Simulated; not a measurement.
BeH₂O₂: ¹⁷O NMR of the central transition

Cell: an entry of the Crystallography Open Database (COD) whose atoms were relaxed with PBE, the cell held.

```
CELL_PARAMETERS angstrom
4.53360 0.00000 0.00000
0.00000 4.62550 0.00000
0.00000 0.00000 7.03840
ATOMIC_POSITIONS crystal
Be 0.04257 0.69266 0.62600
Be 0.45743 0.30734 0.12600
Be 0.54257 0.80734 0.37400
Be 0.95743 0.19266 0.87400
H 0.27636 0.09040 0.57900
H 0.22364 0.90960 0.07900
H 0.77636 0.40960 0.42100
H 0.72364 0.59040 0.92100
H 0.35315 0.41138 0.78519
H 0.14685 0.58862 0.28519
H 0.85315 0.08862 0.21481
H 0.64685 0.91138 0.71481
O 0.17154 0.11392 0.05634
O 0.32846 0.88608 0.55634
O 0.67154 0.38608 0.94366
O 0.82846 0.61392 0.44366
O 0.15616 0.39446 0.72603
O 0.34384 0.60554 0.22603
O 0.65616 0.10554 0.27397
O 0.84384 0.89446 0.77397
```

Sites (sets of like atoms) are named by element and the number of their first atom in this list.

Computed with an electronic-structure code: DFT, r2SCAN, plane waves and PAW, scalar-relativistic, 500 eV cutoff, Γ-centred 5×5×3 k-points, Fermi–Dirac smearing 0.02 eV.

¹⁷O has I = 5/2 and Q = -25.58 mb (Pyykkö 2018); at 14.1 T its Larmor frequency is ν₀ = 81.4 MHz. Only the quadrupole interaction is simulated: positions count from each site's isotropic chemical shift, and J coupling is left out, as are shift anisotropy and dipolar coupling, which fast spinning averages.

Problem. Simulate the second-order pattern (fast magic-angle spinning, Gaussian broadening 0.4 kHz) of site O13 (1 H at 0.99 Å, 2 Be at 1.65 Å; also 1 H at 1.83 Å).

Solution. The calculation gives C_Q = -6.44 MHz and η = 0.49, so ν_Q = 0.966 MHz and the centre of gravity lies at -40.5 ppm (-3.30 kHz).

| offset (kHz) | height |
| --- | --- |
| -8.297 | 0 |
| -7.930 | 5 |
| -7.563 | 9 |
| -7.197 | 10 |
| -6.830 | 10 |
| -6.463 | 13 |
| -6.097 | 27 |
| -5.730 | 34 |
| -5.363 | 38 |
| -4.997 | 45 |
| -4.630 | 67 |
| -4.263 | 100 |
| -3.897 | 82 |
| -3.530 | 74 |
| -3.163 | 74 |
| -2.797 | 84 |
| -2.430 | 98 |
| -2.063 | 80 |
| -1.697 | 64 |
| -1.330 | 56 |
| -0.963 | 50 |
| -0.597 | 44 |
| -0.230 | 17 |
| 0.137 | 1 |

At O13 V_zz points along its shortest bond, to H (within 2°).

The largest force is 0.4 eV/Å, so the atoms aren't at the calculated equilibrium and relaxing them would move these values.

Run time: a run of the calculation behind this (20 atoms in its input) took 40 s of wall time on one thread of Arm Neoverse V1. Launch command: `dft run input.yaml --threads 1 --pin off --max-ram 2560MiB --backend cpu --events-out ev --progress --plain --runs-dir out`. The host was shared, and the program was a development build.
